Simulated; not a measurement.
input.yaml

```yaml
crystal:
  lattice:
    - [2.286848805, 0.0, 0.0]
    - [0.0, 2.286848805, 0.0]
    - [0.0, 0.0, 2.286848805]
  atoms:
    - { symbol: Co, position: [0.0, 0.0, 0.0], spin: 1.7 }
hamiltonian:
  xc: pbesol
  pseudopotentials:
    kind: paw
    paw:
      Co: "pseudopotentials/Co.paw"
basis:
  ecutwfc: 420
  fft_grid_basis: typed
kpoints:
  mp_grid: { grid: [14, 14, 14], shift: [0, 0, 0] }
magnetization:
  spin_polarized: true
scf:
  occupations: { method: fermi_dirac, width: 0.05 }
relax:
  max_steps: 60
  f_tol: 0.01
  cell: {}
```

Terminal output

```
Warning: the record states the generating functional pbe (its physics header spells it `PBE`), which answers neither for hamiltonian.xc's functional nor for the pbesol family's — results may be inconsistent (PPs are generated against a specific XC)
Engine: dft, aarch64-unknown-linux-gnu
Pseudopotentials: kind: paw
Pseudopotential: Co, paw, valence charge 17, recommended cutoff 420 eV (normal) 
Functional definition: PBEsol
  exchange = pbesol_x
  correlation = pbesol_c
Crystal: 1 atoms, lattice volume = 11.959 Å³
Basis set: ecut = 420 eV, 251 PW (Γ), exchange–correlation on 32×32×32 points (8 copies of the dense FFT grid, shifted against one another)
Bands: 14, of which v1, the nominal top of the filled ones, is band 9 counted from 1 (8 counted from 0)
Symmetry: 48 space group operations
Space group: Pm-3m (ITA 221), of the structure as read, at distance tolerance 2.3e-5 Å
Magnetic group: BNS 221.92 (UNI 1594), of the structure as read, at distance tolerance 2.3e-5 Å
k-points: 120 of 2744
Non-local potential: Co, projectors of the file, l = 0: 3, l = 1: 2, l = 2: 3, l = 3: 1
PAW form: soft (Blöchl's): semilocal exchange-correlation on the pseudo side does not see the compensation charge
PAW frozen core: Co, regenerated for the run's functional, and the local potential with it (the file was generated under x = pbe(κ = 0.804, μ = 0.2195149727645171), c = pbe(β = 0.06672455060314922))
PAW one-centre angular grid: Co, 590 points (default); XC on 64 Gauss nodes
Initial density: superposition of atomic densities (chi_scale 0.1, normalization cell)
Starting moments: Σ|m| = 1.7 μB on 1 of 1 site
Initial wavefunctions: pseudopotential atomic-orbital guess
Functional: x = pbesol(κ = 0.804, μ = 0.12345679012345678), c = pbesol(β = 0.046)
SCF iter   1: F=—  HF=-5091.563447 eV  |F-HF|=—  |Δ(HF+E_count)|=         —  Δρ=1.02e-1 (↑2.53e-2 ↓1.02e-1)  dr2=9.33e-1  dr2_m=2.10e-1  M=1.783 μB ∫|m|=1.806 μB  β_m=0.30  ethr=3.10e-3  ⟨swp⟩=5.2  Hψ=16766  notcnv=0
Mixer restart at iter 1: flushing history
SCF iter   2: F=—  HF=-5091.311635 eV  |F-HF|=—  |Δ(HF+E_count)|=   2.52e-1  Δρ=4.02e-2 (↑2.78e-2 ↓4.02e-2)  dr2=1.98e-2  dr2_m=1.22e-1  M=1.769 μB ∫|m|=1.799 μB  β_m=0.37  ethr=3.10e-3  ⟨swp⟩=2.3  Hψ=6709  notcnv=0  defer=109
SCF iter   3: F=—  HF=-5091.719538 eV  |F-HF|=—  |Δ(HF+E_count)|=         —  Δρ=3.72e-2 (↑3.72e-2 ↓2.75e-2)  dr2=1.31e-2  dr2_m=1.10e-1  M=1.835 μB ∫|m|=1.876 μB  β_m=0.37  ethr=1.17e-4  ⟨swp⟩=2.1  Hψ=5617  notcnv=0  defer=110
Mixer restart at iter 3: flushing history
SCF iter   4: F=—  HF=-5091.915097 eV  |F-HF|=—  |Δ(HF+E_count)|=   1.96e-1  Δρ=2.03e-2 (↑2.03e-2 ↓1.30e-2)  dr2=9.56e-3  dr2_m=2.79e-2  M=1.796 μB ∫|m|=1.844 μB  β_m=0.57  ethr=7.73e-5  ⟨swp⟩=2.5  Hψ=6016  notcnv=0  defer=110
SCF iter   5: F=—  HF=-5092.111971 eV  |F-HF|=—  |Δ(HF+E_count)|=   1.97e-1  Δρ=3.33e-3 (↑3.33e-3 ↓2.13e-3)  dr2=2.71e-3  dr2_m=1.74e-4  M=1.767 μB ∫|m|=1.820 μB  β_m=0.79  ethr=5.62e-5  ⟨swp⟩=2.2  Hψ=7117  notcnv=0  defer=102
...
SCF iter   5: F=—  HF=-5092.132714 eV  |F-HF|=—  |Δ(HF+E_count)|=   1.47e-8  Δρ=3.86e-6 (↑3.58e-6 ↓3.86e-6)  dr2=1.77e-10  dr2_m=1.47e-9  M=1.772 μB ∫|m|=1.828 μB  β_m=0.86  ethr=1.37e-11  ⟨swp⟩=2.2  Hψ=4754  notcnv=0
SCF iter   6: F=—  HF=-5092.132714 eV  |F-HF|=—  |Δ(HF+E_count)|=   6.24e-9  Δρ=2.73e-6 (↑1.82e-6 ↓2.73e-6)  dr2=1.49e-10  dr2_m=5.52e-10  M=1.772 μB ∫|m|=1.828 μB  β_m=0.93  ethr=1.04e-12  ⟨swp⟩=2.0  Hψ=5393  notcnv=0
SCF iter   7: F=—  HF=-5092.132714 eV  |F-HF|=—  |Δ(HF+E_count)|=  9.90e-10  Δρ=1.03e-6 (↑1.71e-7 ↓1.03e-6)  dr2=8.66e-11  dr2_m=3.00e-11  M=1.772 μB ∫|m|=1.828 μB  β_m=0.85  ethr=1.00e-12  ⟨swp⟩=2.0  Hψ=5490  notcnv=0
SCF iter   8: F=—  HF=-5092.132714 eV  |F-HF|=—  |Δ(HF+E_count)|=  9.91e-11  Δρ=2.51e-7 (↑4.53e-8 ↓2.51e-7)  dr2=4.19e-12  dr2_m=2.08e-12  M=1.772 μB ∫|m|=1.828 μB  β_m=0.91  ethr=1.00e-12  ⟨swp⟩=2.0  Hψ=4151  notcnv=0
SCF iter   9: F=-5092.132714 eV  HF=-5092.132714 eV  |F-HF|=0.00e0  |Δ(HF+E_count)|=  6.37e-12  Δρ=6.50e-8 (↑2.70e-8 ↓6.50e-8)  dr2=1.68e-13  dr2_m=2.22e-13  M=1.772 μB ∫|m|=1.828 μB  ethr=1.00e-12  ⟨swp⟩=3.8  Hψ=12327  notcnv=0
SCF 4 converged in 9 iterations: F = -5092.132714 eV  dr2 = 1.68e-13
relax step   4: F+E_penalty+E_count = -5092.13271382 eV  Δ(F+E_penalty+E_count) = -1.343e-4 eV  max|allowed force component| = 0.000e0 eV/Å  Δτ_max = 0.0000 Å  P = +0.014 GPa  Ω = 12.097 Å³  stress off target by 1.43e-2 GPa  SCF on the basis re-selected at this cell (its energy is not comparable with the rows above)  (9 SCF iters)
basis re-selected at this cell: Δ(F+E_penalty+E_count) = -1.343e-4 eV, ΔP = +0.026 GPa vs the last step (what re-selecting the basis moved, of the pressure what is left beyond the Pulay correction that the steps carried, after the strain that the cell walked since its last selection, with what the two solves' SCF thresholds leave and, on support functions, any second-order correction that the steps lacked; it is no measure of the basis error at this ecutwfc). This SCF's stress stands 1.43e-2 GPa from its target on what of the cell is left free (relax.cell.stress_tol is 5.00e-2 GPa) and its largest allowed force component is 0.00e0 eV/Å (relax.f_tol is 1.00e-2 eV/Å): within both
SCF converged after 9 iterations
Magnetization: 1.7716 μB (9.3858 up, 7.6142 down)
Absolute magnetization: 1.8280 μB (∫|ρ↑−ρ↓|, with the PAW one-centre terms)
Spin contamination: 0.0172 ħ² per cell (⟨S²⟩ above its minimum at these occupations)
Per-site moments (μB) at R_I (Å): [(1.7712982410639289, 0.9469296971588947)]
Free energy (F): -5092.132714 eV
Harris-Foulkes:  -5092.132714 eV  (|F-HF|=0.00e0)
Internal energy: -5092.118311 eV  (E = F + TS)
E sigma→0 (E₀):  -5092.125512 eV
Entropy (-TS):   -0.014403 eV (-14.403 meV/atom)
Fermi energy:    16.426543 eV
--- Per-component energies (eV) ---
  E_band       = -283.195780
  E_kinetic    = 454.280974
  E_local      = -3082.249575  (includes V_loc(G=0)·N_el)
  E_nonlocal   = 459.202458
  E_hartree    = 1290.517228
  E_xc         = -156.923868
  E_vxc        = -203.420616  (∫ρ·V_xc dr)
  E_paw        = -1485.372252  (= ΣΔE_a)
  E_vpaw       = -492.043575  (= ΣTr[D̂ρ^β])
  E_aug_tail   = 0.000068  (compensation charges beyond the density's cutoff)
  E_ewald      = -2571.761764
  E_core_change = 0.188419  (= ΣΔE_core)
  E_smearing   = -0.014403  (= −TS)
  E_closure    = 0.000000  (closes the sum)
  Σ components = -5092.132714   (vs F -5092.132714, Δ=0.00e0)
--- Forces (eV/Å), atoms counted from 1 ---
  atom   1  Co    -0.00000000    -0.00000000     0.00000000
  max |Σ_I F_I| component: 2.67e-32 eV/Å
--- Stress (GPa, compression-positive) ---
        0.014319       0.000000      -0.000000
        0.000000       0.014319       0.000000
       -0.000000       0.000000       0.014319
  P = ⅓ Tr σ = 0.0143 GPa (0.143 kbar)
--- Relaxed structure (3 steps of the walk, 3 accepted, 1 SCFs on fresh bases) ---
  F+E_penalty+E_count = -5092.13271382 eV   max|allowed force component| = 0.000e0 eV/Å   (the final SCF, on the basis selected at the relaxed cell)
  cell:  # Å, volume = 12.0971 Å³
    - [2.2955871446276235, 2.1185229388259594e-33, -9.62964972193618e-35]
    - [2.1185229388259594e-33, 2.2955871446276235, -3.611118645726067e-35]
    - [-6.419766481290786e-35, -3.611118645726067e-35, 2.2955871446276235]
  atoms:
    - { symbol: Co, position: [0.0, 0.0, 0.0] }
```

Run time: the PBEsol relaxation behind this needed 5.8 s on 2 threads of Arm Neoverse V2. The host was shared, so the time is rough. The program was a development build.
